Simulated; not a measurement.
## Mo-95 NMR of the central transition in MoS2 under strain

Cell: a COD entry, relaxed with PBE at fixed cell and then changed (z compressed by 2 %, ions relaxed).

```
Mo S
1.0
     1.58150    0.91308    6.00087
    -1.58150    0.91308    6.00087
     0.00000   -1.82616    6.00087
Mo S
1 2
Direct
  0.99999 0.99999 0.99999
  0.24670 0.24670 0.24670
  0.42001 0.42001 0.42001
```

Atom numbers follow the list; atoms alike are taken as one site, whose name carries the number of the first.

Computed with an electronic-structure code: DFT, PBE, plane waves and PAW, scalar-relativistic, collinear spin, 420 eV cutoff, Γ-centred 16×16×16 k-points, Fermi–Dirac smearing 0.02 eV. Start moments as typed (μB): 2 on each Mo, none on the rest.

Mo-95 has I = 5/2 and Q = -22.00 mb (Pyykkö 2018); at 9.4 T its Larmor frequency is ν₀ = 26.2 MHz (from the bare nuclear moment; shielding lowers the observed one by a per cent or two). Only the quadrupole interaction is simulated: positions count from each site's isotropic chemical shift, and shift anisotropy, dipolar and J coupling are left out.

(1) Give C_Q, η, the quadrupolar product P_Q = |C_Q|(1 + η²/3)^½, the second-order isotropic shift and the breadth of the pattern (static powder) for each Mo site.

Results:

(1) 

```json
{"site": "Mo", "first shell": "6 S at 2.40 Å", "C_Q (MHz)": "3.97", "η": "0.00", "P_Q (MHz)": "3.97", "δ_QIS (ppm)": "-138", "breadth (kHz)": "18.8"}
```

δ_QIS = −(ν_Q²/30ν₀²)[I(I+1) − 3/4](1 + η²/3) × 10⁶ ppm with ν_Q = 3|C_Q|/[2I(2I−1)]; it falls as 1/B₀² in ppm, and the breadth as 1/B₀ in kHz.

An axis of threefold or higher order runs through Mo, so V_zz lies along it and η is zero.

Without spin–orbit coupling (the program notes it for Mo) the gradients can shift by some per cent, and by up to a factor of two, as the program warns. The start moments die out, and the run ends without spin.

Time and hardware: the run behind this (3 atoms in its input) took 3.5 min (wall time) on one thread of Intel Xeon Platinum 8488C (Sapphire Rapids), with a peak memory of 1.2 GiB. Command: `dft run input.yaml --threads 1 --pin off --max-ram 3072MiB --backend cpu --events-out ev --progress --plain --runs-dir out`. The host was shared, so the time is rough. The program was a development build.
